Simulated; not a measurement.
A crystal relaxed with r2SCAN in a plane-wave code has space group Fm-3m (No. 225) and a = 5.931 Å.

| atom | site | x | y | z |
| --- | --- | --- | --- | --- |
| Li | 8c | 0.2500 | 0.7500 | 0.7500 |
| Li | 4b | 0.5000 | 0.0000 | 0.0000 |
| Xx | 4a | 0.0000 | 0.0000 | 0.0000 |

With r2SCAN the valence top lies at K–Γ (0.83 of the way from K) and the conduction bottom at X, 1.93 eV higher; the smallest vertical gap, at Γ, is 4.01 eV. The HSE06 gap is indirect, 2.15 eV (K–Γ (0.83 of the way from K) to X), below the direct gap of 4.16 eV at Γ. With PBE the valence top lies at K–Γ (0.80 of the way from K) and the conduction bottom at X, 1.51 eV higher; the smallest vertical gap, at Γ, is 3.29 eV. Meshes: r2SCAN 8×8×8, HSE06 6×6×6, PBE 8×8×8. r2SCAN's ε∞ is 6.8 in all directions.

Problem. Which element is Xx?
A. Bi
B. P
C. Sb
D. As

Solution. B. Xx is P: Li3P (BiF3 type). Li has 4 Li at 2.57 Å and 4 P at 2.57 Å; Li has 8 Li at 2.57 Å and 6 P at 2.97 Å; P has 14 Li at 2.57–2.97 Å.

No spin polarisation. The prototype was imposed, so other structures may be more stable.

Where an edge lies off the special points, it is a point of the mesh or the k point where a search put PBE's edge or least direct gap, reused for the other functionals, whose own edges may lie a little apart; PBE's own value is read along its path and can be a few hundredths of an eV high.

The meshes of the hybrids are coarse, so their gaps aren't converged to the digits shown.

Time and hardware: 8 timed runs behind this (inputs of 4 atoms) took 1.1 to 67 s of wall time each (median 3.8 s), on 2 threads of Arm Neoverse V1. Of these: PBE band structure, 1.8 s; r2SCAN single point, 2.3 s; r2SCAN relaxation, 3.1 s; PBE relaxation, 4.5 s; HSE06 single point, 64 s. This isn't a like-for-like benchmark. The hosts were shared, and the program was a development build.
